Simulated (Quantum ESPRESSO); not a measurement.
# AlN (F-43m): zone-centre phonons, part 2 of 4

Which modes does AlN (F-43m) have at the zone centre?

Quantum ESPRESSO 7.5; DFT LDA, scalar-relativistic, plane waves, PseudoDojo norm-conserving pseudopotentials.

So far. Step 2 (A first look): A gap of 3.3 eV opens on this mesh, so the crystal is taken as an insulator; the start stands at -4.8 GPa. Step 4 (Self-consistent run for the response): The cell stands at 0.017 GPa, close enough for phonons.

### 5. Linear response at Γ

At q = 0 one unit cell holds all displacements; symmetry groups them into irreducible representations that are solved one by one. The response to a field gives ε∞ and the Born charges, which polar modes need.

The input, ph.in:

```
phonons
&INPUTPH
  prefix = 'x'
  outdir = './tmp'
  fildyn = 'g.dyn'
  tr2_ph = 1.0d-18
  epsil  = .true.
/
0.000000000000 0.000000000000 0.000000000000
```

Command:

```sh
$ OMP_NUM_THREADS=1 mpirun -n 4 ph.x -nk 4 -in ph.in > ph.out
```

The program printed:

```text
[banners, grids, parts of the stress and lines that vanish by symmetry left out]
[banner, memory and clock lines left out]
Program PHONON v.7.5

     ./tmp/x.save/

     IMPORTANT: XC functional enforced from input :
     Exchange-correlation= PW
                           (   1   4   0   0   0   0   0)
     Any further DFT definition will be discarded
     Please, verify this is what you really want

     G-vector sticks info

     Reading collected, re-writing distributed wavefunctions in ./tmp/

     Number and degeneracy of irreps per q-point
       N         xq(1)         xq(2)         xq(3)   N irreps
       1   0.000000000   0.000000000   0.000000000       2
        3   3

     Calculation of q =    0.0000000   0.0000000   0.0000000

     phonons

     bravais-lattice index     =            0
     lattice parameter (alat)  =       5.7899  a.u.
     unit-cell volume          =     137.2467 (a.u.)^3
     number of atoms/cell      =            2
     number of atomic types    =            2
     kinetic-energy cut-off    =      92.0000  Ry
     charge density cut-off    =     368.0000  Ry
     convergence threshold     =      1.0E-18
     beta                      =       0.7000
     number of iterations used =            4
     Exchange-correlation= PW
                           (   1   4   0   0   0   0   0)

     celldm(1)=    5.78992  celldm(2)=    0.00000  celldm(3)=    0.00000
     celldm(4)=    0.00000  celldm(5)=    0.00000  celldm(6)=    0.00000

     crystal axes: (cart. coord. in units of alat)
               a(1) = ( -0.7071  0.0000  0.7071 )
               a(2) = (  0.0000  0.7071  0.7071 )
               a(3) = ( -0.7071  0.7071  0.0000 )

     reciprocal axes: (cart. coord. in units 2 pi/alat)
               b(1) = ( -0.7071 -0.7071  0.7071 )
               b(2) = (  0.7071  0.7071  0.7071 )
               b(3) = ( -0.7071  0.7071 -0.7071 )

     Atoms inside the unit cell:

     Cartesian axes

     site n.  atom      mass           positions (alat units)
        1  Al     26.9815   tau(    1) = (    0.00000    0.00000    0.00000  )
        2  N      14.0070   tau(    2) = (   -1.06066    1.06066    1.06066  )

     Computing dynamical matrix for
                    q = (   0.0000000   0.0000000   0.0000000 )

     25 Sym.Ops. (with q -> -q+G )

     G cutoff =  312.4875  (  16361 G-vectors)     FFT grid: ( 36, 36, 36)
     number of k points=    72
                       cart. coord. in units 2pi/alat
        k(    1) = (   0.0000000   0.0000000   0.0000000), wk =   0.0011574
        k(    2) = (  -0.0589256   0.0589256  -0.0589256), wk =   0.0092593
        k(    3) = (  -0.1178511   0.1178511  -0.1178511), wk =   0.0092593
        [... further k-points left out ...]

     PseudoPot. # 1 for Al read from file:
     ./pseudo/Al.upf
     Pseudo is Norm-conserving + core correction, Zval =  3.0
     Using radial grid of 1854 points,  6 beta functions with:
                l(1) =   0
                l(2) =   0
                l(3) =   1
                l(4) =   1
                l(5) =   2
                l(6) =   2

     PseudoPot. # 2 for N  read from file:
     ./pseudo/N.upf
     Pseudo is Norm-conserving + core correction, Zval =  5.0
     Using radial grid of 1058 points,  4 beta functions with:
                l(1) =   0
                l(2) =   0
                l(3) =   1
                l(4) =   1

     Mode symmetry, T_d (-43m)  point group:

     Electric field:
     Dielectric constant
     Born effective charges as d Force / d E

     Atomic displacements:
     There are    2 irreducible representations

     Representation     1      3 modes -  To be done

     Representation     2      3 modes -  To be done

     Alpha used in Ewald sum =   2.8000

     Electric Fields Calculation

      iter #   1   av.it.:   7.1
      thresh= 1.000E-02 alpha_mix =  0.700 |ddv_scf|^2 =  5.068E-08

      iter #   2   av.it.:  12.1
      thresh= 2.251E-05 alpha_mix =  0.700 |ddv_scf|^2 =  4.246E-10

      iter #   3   av.it.:  12.5
      thresh= 2.061E-06 alpha_mix =  0.700 |ddv_scf|^2 =  3.177E-11

      iter #   4   av.it.:  12.5
      thresh= 5.637E-07 alpha_mix =  0.700 |ddv_scf|^2 =  2.974E-13

      iter #   5   av.it.:  11.6
      thresh= 5.453E-08 alpha_mix =  0.700 |ddv_scf|^2 =  5.116E-16

      iter #   6   av.it.:  12.3
      thresh= 2.262E-09 alpha_mix =  0.700 |ddv_scf|^2 =  3.819E-18

      iter #   7   av.it.:  12.5
      thresh= 1.954E-10 alpha_mix =  0.700 |ddv_scf|^2 =  3.977E-20

     End of electric fields calculation

          Dielectric constant in cartesian axis

          (       4.486926886      -0.000000000       0.000000000 )
          (      -0.000000000       4.486926886       0.000000000 )
          (       0.000000000       0.000000000       4.486926886 )

          Effective charges (d Force / dE) in cartesian axis without acoustic sum rule applied (asr)

           atom    1  Al    Mean Z*:        2.52890
      Ex  (        2.52890       -0.00000        0.00000 )
      Ey  (       -0.00000        2.52890       -0.00000 )
      Ez  (        0.00000        0.00000        2.52890 )
           atom    2  N     Mean Z*:       -2.52874
      Ex  (       -2.52874        0.00000       -0.00000 )
      Ey  (        0.00000       -2.52874       -0.00000 )
      Ez  (       -0.00000        0.00000       -2.52874 )

          Effective charges Sum: Mean:        0.00016
              0.00016        0.00000       -0.00000
              0.00000        0.00016        0.00000
             -0.00000       -0.00000        0.00016

          Effective charges (d Force / dE) in cartesian axis with asr applied:
           atom    1  Al    Mean Z*:        2.52882
      E*x (        2.52882       -0.00000        0.00000 )
      E*y (       -0.00000        2.52882        0.00000 )
      E*z (        0.00000       -0.00000        2.52882 )
           atom    2  N     Mean Z*:       -2.52882
      E*x (       -2.52882        0.00000       -0.00000 )
      E*y (        0.00000       -2.52882       -0.00000 )
      E*z (       -0.00000        0.00000       -2.52882 )

     Representation #   1 modes #   1   2   3

     Self-consistent Calculation

      iter #   1   av.it.:   8.0
      thresh= 1.000E-02 alpha_mix =  0.700 |ddv_scf|^2 =  5.680E-07

      iter #   2   av.it.:  12.5
      thresh= 7.536E-05 alpha_mix =  0.700 |ddv_scf|^2 =  5.314E-09

      iter #   3   av.it.:  12.6
      thresh= 7.290E-06 alpha_mix =  0.700 |ddv_scf|^2 =  8.196E-11

      iter #   4   av.it.:  12.6
      thresh= 9.053E-07 alpha_mix =  0.700 |ddv_scf|^2 =  7.459E-13

      iter #   5   av.it.:  12.4
      thresh= 8.637E-08 alpha_mix =  0.700 |ddv_scf|^2 =  1.869E-15

      iter #   6   av.it.:  12.3
      thresh= 4.323E-09 alpha_mix =  0.700 |ddv_scf|^2 =  1.894E-17

      iter #   7   av.it.:  12.4
      thresh= 4.352E-10 alpha_mix =  0.700 |ddv_scf|^2 =  2.087E-19

     End of self-consistent calculation

     Convergence has been achieved

     Representation #   2 modes #   4   5   6

     Self-consistent Calculation

      iter #   1   av.it.:   5.8
      thresh= 1.000E-02 alpha_mix =  0.700 |ddv_scf|^2 =  3.422E-09

      iter #   2   av.it.:  12.7
      thresh= 5.850E-06 alpha_mix =  0.700 |ddv_scf|^2 =  2.203E-10

      iter #   3   av.it.:  12.4
      thresh= 1.484E-06 alpha_mix =  0.700 |ddv_scf|^2 =  3.848E-12

      iter #   4   av.it.:  12.6
      thresh= 1.962E-07 alpha_mix =  0.700 |ddv_scf|^2 =  3.249E-14

      iter #   5   av.it.:  12.9
      thresh= 1.802E-08 alpha_mix =  0.700 |ddv_scf|^2 =  1.452E-16

      iter #   6   av.it.:  12.9
      thresh= 1.205E-09 alpha_mix =  0.700 |ddv_scf|^2 =  5.924E-18

      iter #   7   av.it.:  12.7
      thresh= 2.434E-10 alpha_mix =  0.700 |ddv_scf|^2 =  1.888E-20

     End of self-consistent calculation

     Convergence has been achieved

     Number of q in the star =    1
     List of q in the star:
          1   0.000000000   0.000000000   0.000000000

          Dielectric constant in cartesian axis

          (       4.486926886      -0.000000000       0.000000000 )
          (      -0.000000000       4.486926886       0.000000000 )
          (       0.000000000       0.000000000       4.486926886 )

          Effective charges (d Force / dE) in cartesian axis without acoustic sum rule applied (asr)

           atom    1  Al    Mean Z*:        2.52890
      Ex  (        2.52890       -0.00000        0.00000 )
      Ey  (       -0.00000        2.52890       -0.00000 )
      Ez  (        0.00000        0.00000        2.52890 )
           atom    2  N     Mean Z*:       -2.52874
      Ex  (       -2.52874        0.00000       -0.00000 )
      Ey  (        0.00000       -2.52874       -0.00000 )
      Ez  (       -0.00000        0.00000       -2.52874 )

          Effective charges Sum: Mean:        0.00016
              0.00016        0.00000       -0.00000
              0.00000        0.00016        0.00000
             -0.00000       -0.00000        0.00016

          Effective charges (d Force / dE) in cartesian axis with asr applied:
           atom    1  Al    Mean Z*:        2.52882
      E*x (        2.52882       -0.00000        0.00000 )
      E*y (       -0.00000        2.52882        0.00000 )
      E*z (        0.00000       -0.00000        2.52882 )
           atom    2  N     Mean Z*:       -2.52882
      E*x (       -2.52882        0.00000       -0.00000 )
      E*y (        0.00000       -2.52882       -0.00000 )
      E*z (       -0.00000        0.00000       -2.52882 )

     Diagonalizing the dynamical matrix

     q = (    0.000000000   0.000000000   0.000000000 )

 **************************************************************************
     freq (    1) =       0.048990 [THz] =       1.634145 [cm-1]
     freq (    2) =       0.048990 [THz] =       1.634145 [cm-1]
     freq (    3) =       0.048990 [THz] =       1.634145 [cm-1]
     freq (    4) =      20.070706 [THz] =     669.486674 [cm-1]
     freq (    5) =      20.070706 [THz] =     669.486674 [cm-1]
     freq (    6) =      20.070706 [THz] =     669.486674 [cm-1]
 **************************************************************************

     Mode symmetry, T_d (-43m)  point group:

     freq (   1-   3) =          1.6  [cm-1]   --> T_2  G_15 P_4   I+R
     freq (   4-   6) =        669.5  [cm-1]   --> T_2  G_15 P_4   I+R
```

The job ended after 51 s (4 MPI ranks of Arm Neoverse V2, shared host; 3.4 min of CPU time).

Read from the output:

```
miss of the charge sum rule                                       : 1.60e-4 e
largest acoustic frequency at the zone centre before the sum rule : 1.63 cm⁻¹
highest optical zone-centre mode (no LO-TO term)                  : 669.5 cm⁻¹
lowest optical zone-centre mode                                   : 669.5 cm⁻¹
mean high-frequency dielectric constant                           : 4.487
largest Born charge in size (third of the trace)                  : 2.529 e
```

Born charge (rows field, columns displacement), before the sum rule (e), principal values of the symmetric part by kind of site:

```
atom  atoms with these values    low  middle   high   mean
 Al1                        1   2.53    2.53   2.53   2.53
  N2                        1  -2.53   -2.53  -2.53  -2.53
```

In full for Al1:

```
2.53 0.00 0.00
0.00 2.53 0.00
0.00 0.00 2.53
```

High-frequency dielectric tensor:

```
4.49 0.00 0.00
0.00 4.49 0.00
0.00 0.00 4.49
```

The acoustic modes at Γ come out as far as 1.6 cm⁻¹ from zero, where they should vanish, a small numerical error; the Born charges miss their sum rule by 1.6e-4 e, which is good.

### 6. Modes with the sum rule

A rigid shift of the crystal must cost nothing, but grids and finite bases break this; the acoustic sum rule is imposed before the matrix is diagonalised again. With Born charges the intensities follow, and the static dielectric tensor.

The input, dynmat.in:

```
&INPUT
  fildyn = 'g.dyn'
  asr    = 'simple'
  fileig = 'dynmat.eig'
  lperm  = .true.
/
```

Command:

```sh
$ dynmat.x -in dynmat.in > dynmat.out
```

The program printed:

```text
[banner, memory and clock lines left out]
Program DYNMAT v.7.5

     Reading Dynamical Matrix from file g.dyn
     ...Force constants read
     ...epsilon and Z* read
     A direction for q was not specified:TO-LO splitting will be absent

     Polarizability (A^3 units)
     multiply by 0.462469 for Clausius-Mossotti correction
         5.643366   -0.000000    0.000000
        -0.000000    5.643366    0.000000
         0.000000    0.000000    5.643366

     IR activities are in (D/A)^2/amu units

# mode   [cm-1]    [THz]      IR
    1     -0.00   -0.0000    0.0000
    2      0.00    0.0000    0.0000
    3      0.00    0.0000    0.0000
    4    669.48   20.0706   16.0013
    5    669.48   20.0706   16.0013
    6    669.48   20.0706   16.0013

Electronic dielectric permittivity tensor (relative, adimensional)
         4.486927   -0.000000    0.000000
        -0.000000    4.486927    0.000000
         0.000000    0.000000    4.486927

 ... with zone-center polar mode contributions
         8.230835   -0.000000    0.000000
        -0.000000    8.230835    0.000000
         0.000000    0.000000    8.230835
```

Elapsed: 0.45 s, on 1 thread.

This step gave:

- mean static dielectric constant: 8.231

Unit eigenvectors of the mass-weighted matrix after the sum rule; no LO-TO term. The modes at Γ (shares of kinetic energy by element, %):

```
mode  frequency (cm⁻¹)  symmetry  Al %  N %
   1               0.0  acoustic    66   34
   2               0.0  acoustic    66   34
   3               0.0  acoustic    66   34
   4             669.5        T2    34   66
   5             669.5        T2    34   66
   6             669.5        T2    34   66
```

Displacements in mode 6 (669.5 cm⁻¹), the largest set to 1:
```
Al1 -0.03 -0.52  0.00
N2   0.06  1.00  0.00
```

Degenerate modes summed, no LO-TO term. Infrared lines, with heights relative to the strongest:

```
position (cm⁻¹)  lines merged  label  IR intensity, relative
            669             3     T2                     100
```

Static dielectric tensor (ions relaxed, fixed cell):

```
8.23 0.00 0.00
0.00 8.23 0.00
0.00 0.00 8.23
```

The rule moves no optical mode by more than 0.1 cm⁻¹.

### 7. Modes along a direction of q (1 0 0)

A longitudinal polar mode sets up a macroscopic field that stiffens it; the term hangs on the direction from which q goes to zero.

The input, dynmat.in:

```
&INPUT
  fildyn = 'g.dyn'
  asr    = 'simple'
  fileig = 'dynmat.eig'
  q(1)   = 1.0
  q(2)   = 0.0
  q(3)   = 0.0
/
```

Command:

```sh
$ dynmat.x -in dynmat.in > dynmat.out
```

The program printed:

```text
[banner, memory and clock lines left out]
Program DYNMAT v.7.5

     Reading Dynamical Matrix from file g.dyn
     ...Force constants read
     ...epsilon and Z* read

     Polarizability (A^3 units)
     multiply by 0.462469 for Clausius-Mossotti correction
         5.643366   -0.000000    0.000000
        -0.000000    5.643366    0.000000
         0.000000    0.000000    5.643366

     IR activities are in (D/A)^2/amu units

# mode   [cm-1]    [THz]      IR
    1     -0.00   -0.0000    0.0000
    2      0.00    0.0000    0.0000
    3      0.00    0.0000    0.0000
    4    669.48   20.0706   16.0013
    5    669.48   20.0706   16.0013
    6    906.75   27.1836   16.0013
```

Elapsed: 0.45 s, on 1 thread.

This step gave:

```yaml
highest_mode_moved_by_the_lo_to_term: 906.8 cm⁻¹
```

Zone-centre frequencies as printed; negative means imaginary. Modes:

```
mode  frequency (cm⁻¹)
   1                 0
   2                 0
   3                 0
   4             669.5
   5             669.5
   6             906.8
```

The field moves one mode, from 670 to 907 cm⁻¹; the others stay.

### 8. Self-consistent run for the response, volume × 0.94

Bonds stiffen under compression, so frequencies follow the volume; the atoms are not relaxed anew.

The input, scf.in:

```
&CONTROL
  calculation = 'scf'
  prefix      = 'x'
  outdir      = './tmp'
  pseudo_dir  = './pseudo'
  tprnfor     = .true.
  tstress     = .true.
/
&SYSTEM
  ibrav       = 0
  nat         = 2
  ntyp        = 2
  ecutwfc     = 92.0
  occupations = 'fixed'
  nbnd        = 6
/
&ELECTRONS
  conv_thr         = 1.0d-12
  mixing_beta      = 0.7
  electron_maxstep = 100
/
ATOMIC_SPECIES
 Al     26.9815  Al.upf
 N      14.0070  N.upf
CELL_PARAMETERS angstrom
    -2.122271973    0.000000000    2.122271973
     0.000000000    2.122271973    2.122271973
    -2.122271973    2.122271973    0.000000000
ATOMIC_POSITIONS crystal
 Al     0.000000000   0.000000000   0.000000000
 N      0.750000000   0.750000000   0.750000000
K_POINTS automatic
 12 12 12 0 0 0
```

Command:

```sh
$ OMP_NUM_THREADS=1 mpirun -n 4 pw.x -nk 4 -in scf.in > scf.out
```

The program printed:

```text
[banners, grids, parts of the stress and lines that vanish by symmetry left out]
[banner, memory and clock lines left out]
Program PWSCF v.7.5

[...]
kinetic-energy cutoff     =      92.0000  Ry
     charge density cutoff     =     368.0000  Ry
     scf convergence threshold =      1.0E-12
[...]
Exchange-correlation= SLA  PW   NOGX NOGC
                           (   1   4   0   0   0   0   0)
[...]
24 Sym. Ops. (no inversion) found
[...]
number of k points=    72
[...]
End of self-consistent calculation
[...]
highest occupied, lowest unoccupied level (ev):     7.5653   10.8640
!    total energy              =     -25.68030473 Ry
[...]
convergence has been achieved in  20 iterations
[...]
atom    1 type  1   force =    -0.00000000    0.00000000   -0.00000000
     atom    2 type  2   force =     0.00000000   -0.00000000    0.00000000
     Total force =     0.000000     Total SCF correction =     0.000000
[...]
total   stress  (Ry/bohr**3)                   (kbar)     P=      146.63
[...]
XML data file, charge density, pseudopotentials, collected wavefunctions
```

Run time: 6.8 s. Hardware: 4 MPI ranks.

Numbers from this step:

```yaml
volume_per_atom: 9.559 Å³
pressure: 14.66 GPa
gap_on_the_k_mesh: 3.299 eV
```

(Continued in part 3 of 4.)

[Host names and launcher messages were left out of these logs when they were recorded.]

[Logs are printed without paths, hosts, clocks, repeated set-up lines and the standing remarks that a program may print on its own settings, such as how far it seeks lower states.]

[Hosts, paths, dates, database ids (printed as entryN), source tags and the programs' standing remarks are cut or masked in the printed files.]
